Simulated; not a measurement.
## Li2P3: before and after

Method: DFT PBE, scalar-relativistic, plane waves, PAW. All cells share a 420 eV cutoff and Γ-centred k meshes spaced at most 0.3 Å⁻¹ (0.19 for metals, 2π included).

The start was the A-type sesquioxide type (P-3m1, No. 164), relaxed within its symmetry. A cell of 5 atoms (1 times the primitive one) was then disturbed at random, relaxed without symmetry and relaxed once more on a fine mesh. For metals, differences of a few meV/atom aren't resolved.

Before:

Space group P-3m1 (No. 164). a = 3.229 Å, b = 3.229 Å, c = 9.230 Å, α = 90.00°, β = 90.00°, γ = 120.00°
```csv
atom,site,symmetry,x,y,z
Li,2d,3m.,0.3333,0.6667,0.1856
P,1a,-3m.,0.0000,0.0000,0.0000
P,2d,3m.,0.3333,0.6667,0.5682
```

After:

Space group Cm (No. 8). a = 5.028 Å, b = 3.817 Å, c = 9.522 Å, α = 90.00°, β = 102.57°, γ = 90.00°
```csv
atom,site,symmetry,x,y,z
Li,2a,m,0.4512,0.0000,0.8349
Li,2a,m,0.0863,0.5000,0.1654
P,2a,m,0.4421,0.5000,0.0000
P,2a,m,0.1764,0.5000,0.4426
P,2a,m,0.3437,0.0000,0.5571
```

**Question.** Is this a distortion of the same structure or a reconstruction, and what lowers the energy?

**Answer.** A reconstruction, from P-3m1 (No. 164) to Cm (No. 8). Each Li has on average 7 Li contacts in place of 9, shorter on average (3.45 → 3.33 Å); each Li has on average 4 P contacts in place of 6, shorter on average (2.74 → 2.54 Å).

**Question.** What does it gain?

**Answer.** 68 meV/atom, with the volume going from 16.67 to 17.84 Å³/atom. Against the elements the energy goes from -0.20 to -0.26 eV/atom.

Cost: 4 runs of about 15 core-minutes in all, on Intel Xeon 6975P-C (Granite Rapids) (shared hosts).